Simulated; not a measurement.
Charge transition levels of Se started on a N site next to H started in the widest void in β-Si3N4 (first site at 0.700, 0.670, 0.417 in fractions of the cell)

Supercell of 43 atoms (a = 7.625 Å, b = 7.625 Å, c = 8.731 Å, α = 90.00°, β = 90.00°, γ = 120.00°), the single k point (¼, ¼, ¼) without its symmetry partners, the program with PAW and plane waves, without spin–orbit coupling. Each charge state was relaxed with PBEsol; other functionals are single points on PBEsol atoms; where several starts ran, each row takes the lowest. The valence top and gap of the host come from its small cell on a dense mesh, with the band extrema sought between the mesh points, lined up by the mean potential. Energies hold the monopole and alignment terms (assumed dielectric constant 8) and put the Fermi level at the host's valence top.

PBEsol (host gap 4.19 eV):

```tsv
charge	energy less that of q = +1 (eV)	moment (μB)	nearest atoms to the placed atom or the middle of the vacant sites (Å)
+1	0.000	1.0	Si 2.20, Si 2.20, Si 2.31, H 2.45
0	0.905	0 (no spin)	Si 2.17, Si 2.20, Si 2.34, N 2.63
```

(1) Where do the PBEsol transition levels lie? A level (q/q′) is [E(q′) − E(q)]/(q − q′).

HSE06 (host gap 5.76 eV):

```tsv
charge	energy less that of q = +1 (eV)	moment (μB)	nearest atoms to the placed atom or the middle of the vacant sites (Å)
+1	0.000	1.0	Si 2.20, Si 2.20, Si 2.31, H 2.45
0	1.788	0 (no spin)	Si 2.17, Si 2.20, Si 2.34, N 2.63
```

(2) Where do the HSE06 transition levels lie? A level (q/q′) is [E(q′) − E(q)]/(q − q′).

(3) By HSE06 the formation energies against the elements at the valence top are 5.37 eV (q = +1), 7.16 eV (q = 0). Which of these states is stable with the Fermi level 1.44 eV above the valence top?

Each state relaxed from few starts and may have missed a lower structure; the structure can change with the charge, also beyond the atoms listed.

The alignment term reaches 0.43 eV here, and the levels are uncertain by a good part of that.

## Answers

(1) Among the charges computed, from the valence top: (+1/0) at 0.90 eV.

(2) Among the charges computed, from the valence top: (+1/0) at 1.79 eV.

(3) E(q) + q·E_F gives 6.81 eV (q = +1), 7.16 eV (q = 0), so q = +1 (charges beyond the list could lie lower).

Both functionals place the (+1/0) level in the lower third of the gap, so the pair acts as a deep donor, not a source of free electrons. Selenium brings one valence electron more than nitrogen, and hydrogen adds another. The neutral pair therefore has two electrons beyond the host's filled bonds, and the +1 state keeps one of them, in line with its moment of 1.0 μB. A level this far below the conduction band suggests that the electrons sit in a localised state, perhaps of Se lone-pair or Si–Se antibonding character, or on a hydride-like hydrogen. The level is higher above the valence top in HSE06, probably in large part because exact exchange lowers the host's N 2p band edge. At the Fermi level asked about, the preference for +1 over neutral is too slim to be firm. Because two electrons are available, a +2 state could follow, and without its energy it remains open whether the paramagnetic +1 state has any stable window or is skipped in a negative-U transition.

Time and hardware: 15 of the runs behind this (inputs of 2 to 43 atoms) took 1.5 to 84 s of wall time each (median 16 s), on 2 to 8 threads of various AMD EPYC, Arm Neoverse and Intel Xeon processors (where recorded), plus one NVIDIA GB300 or H100 GPU for 7 of the runs. Among them: PBEsol single point (6 runs, 2 to 42 atoms), 1.5 to 31 s each on 2 to 8 threads, plus one NVIDIA GB300 GPU for 2 of the runs; PBEsol relaxation (43 atoms), 16 s on one NVIDIA H100 GPU, with 2 threads; HSE06 single point (7 runs, 2 to 43 atoms), 2.8 to 84 s each on 2 to 8 threads, plus one NVIDIA GB300 or H100 GPU for 3 of the runs. Launch command of the longest: `dft run in.yaml --threads 2 --pin off --max-ram 4750MiB --runs-dir r --events-out ev --progress --plain`. This isn't a like-for-like benchmark. Some machines were shared with other jobs. The program was a development build.
